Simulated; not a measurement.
All numbers below come from DFT PBE, scalar-relativistic, plane waves, PAW. All cells share a 420 eV cutoff and Γ-centred k meshes spaced at most about 0.3 Å⁻¹ (2π included). No spin polarisation.

These are static total energies at zero pressure.

Compare these two cells of Si2P, each relaxed at this level.

A.

```yaml
crystal:
  lattice:
    - [3.64059, 0.00000, 0.00000]
    - [-1.82029, 3.15284, 0.00000]
    - [0.00000, 0.00000, 11.71261]
  atoms:
    - { symbol: Si, position: [0.33333, 0.66667, 0.24033] }
    - { symbol: Si, position: [0.66667, 0.33333, 0.75967] }
    - { symbol: Si, position: [0.33333, 0.66667, 0.03829] }
    - { symbol: Si, position: [0.66667, 0.33333, 0.96171] }
    - { symbol: P, position: [0.66667, 0.33333, 0.32400] }
    - { symbol: P, position: [0.33333, 0.66667, 0.67600] }
```

B.

```yaml
crystal:
  lattice:
    - [1.82679, 1.05470, 11.88700]
    - [-1.82679, 1.05470, 11.88700]
    - [0.00000, -2.10940, 11.88700]
  atoms:
    - { symbol: Si, position: [0.58830, 0.58830, 0.58830] }
    - { symbol: Si, position: [0.41170, 0.41170, 0.41170] }
    - { symbol: Si, position: [0.34576, 0.34576, 0.34576] }
    - { symbol: Si, position: [0.65424, 0.65424, 0.65424] }
    - { symbol: P, position: [0.89445, 0.89445, 0.89445] }
    - { symbol: P, position: [0.10555, 0.10555, 0.10555] }
```

Task: Which would you expect to be lower, and how large is the difference?

Result: They are level within the accuracy (1 meV/atom apart, with A the lower in these runs). A has space group P-3m1 (No. 164), 22.4 Å³/atom and a gap of 0.67 eV on its mesh; B has space group R-3m (No. 166), 22.9 Å³/atom and a gap of 0.79 eV. Counting P atoms around Si (those within 1.25 times the shortest such distance or 1.15 times the sum of covalent radii; a plus sign parts nearer from farther groups; the shortest distance is added where it is long for a bond; a slash parts the counts of unlike sites), A has Si 3/4 from 4.0 Å and B has Si 3/3+3 from 3.9 Å. A and B both hold Si–Si nets. Both come from invented guesses.

No dispersion correction is applied, so the spacing and binding between layers, chains or molecules are poorly described (P-3m1, R-3m), and this can change margins and order among such cells. Kohn–Sham gaps at this level usually fall short of measured ones. Cells relaxed within their symmetry can be saddle points.
